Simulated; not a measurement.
5 guesses for LaF and where they end

Level of theory: DFT PBE, scalar-relativistic, plane waves, PAW. All cells share a 420 eV cutoff and Γ-centred k meshes spaced at most about 0.3 Å⁻¹ (about 0.25 or finer for metals, 2π included). No spin polarisation in the final relaxations.

Each guess was relaxed in cell and atoms at zero pressure, within the symmetry of its start. Temperature and zero-point effects are left out. Coordination counts F atoms around La (those within 1.25 times the shortest such distance or 1.15 times the sum of covalent radii).

```tsv
guess	made from	start group	V start (Å³/atom)	end group	V end (Å³/atom)	coordination at the end	gap on mesh (eV)	E over the lowest end (meV/atom)
1	BaO type	P6_3/mmc	19.4	P6_3/mmc (anti-nickel arsenide)	20.2	La 6	0	0
2	ZnTe type	F-43m	24.7	F-43m (zinc blende)	25.6	La 4	0	34
3	random cell	P4/mmm	21.3	P4/mmm	23.6	La 4	0	128
4	LiIr type	P-6m2	22.3	?	?	?	?	?
5	SrS type	Fm-3m	21.5	Fm-3m (rock salt)	18.9	La 6	0	12
```

Guess 4 as it starts:

```cif
data_structure
_symmetry_space_group_name_H-M 'P-6m2'
_symmetry_Int_Tables_number 187
_cell_length_a 3.1438
_cell_length_b 3.1438
_cell_length_c 5.2181
_cell_angle_alpha 90.000
_cell_angle_beta 90.000
_cell_angle_gamma 120.000
_cell_volume 44.66
loop_
_atom_site_label
_atom_site_type_symbol
_atom_site_symmetry_multiplicity
_atom_site_Wyckoff_symbol
_atom_site_fract_x
_atom_site_fract_y
_atom_site_fract_z
_atom_site_occupancy
La1 La 1 b 0.00000 0.00000 0.50000 1
F1 F 1 e 0.66667 0.33333 0.00000 1
```

Question: Predict the end of this guess and its energy over the lowest end.

Answer: It ends in the tungsten carbide type, space group P-6m2 (No. 187), with a = 3.468 Å, c = 3.945 Å, 20.5 Å³/atom and no gap; its coordination is La 6. It lies 215 meV/atom over the lowest end, above guess 3 and so the highest of the set. Counting F atoms around La, this end and the lowest (guess 1) both have La 6.

```yaml
crystal:
  lattice:
    - [3.46768, 0.00000, 0.00000]
    - [-1.73384, 3.00310, 0.00000]
    - [0.00000, 0.00000, 3.94490]
  atoms:
    - { symbol: La, position: [0.33333, 0.66667, 0.50000] }
    - { symbol: F, position: [0.00000, 0.00000, 0.00000] }
```

Formation energies are uncorrected and refer to the elements' standard structures at the same level (F₂ as a molecule).

Question: Is the lowest end bound against the elements?

Answer: Yes: its formation energy is −2.38 eV/atom. It lies below the elements, which doesn't yet make it stable against other compounds or structures.

The k mesh leaves some 4 meV/atom of noise in the energy of each metallic cell. A magnetic state wasn't ruled out in cells without spin, among them F-43m. With atoms moved at random, P6_3/mmc came back. Other cells relaxed within their symmetry can be saddle points. A lower structure may well exist outside this small set. Some structure types and database cells were kept out of the candidates from the start, so a known form may be missing.

Time and hardware: 5 of the runs behind this (PBE cell relaxation; inputs of 2 to 4 atoms) took 14 to 64 s of wall time each (median 39 s), on one thread of Intel Xeon 6975P-C (Granite Rapids). Launch command: `dft run input.yaml --threads 1 --pin off --max-ram 2560MiB --backend cpu --events-out ev --progress --plain --runs-dir out`. The hosts were shared, and the program was a development build.
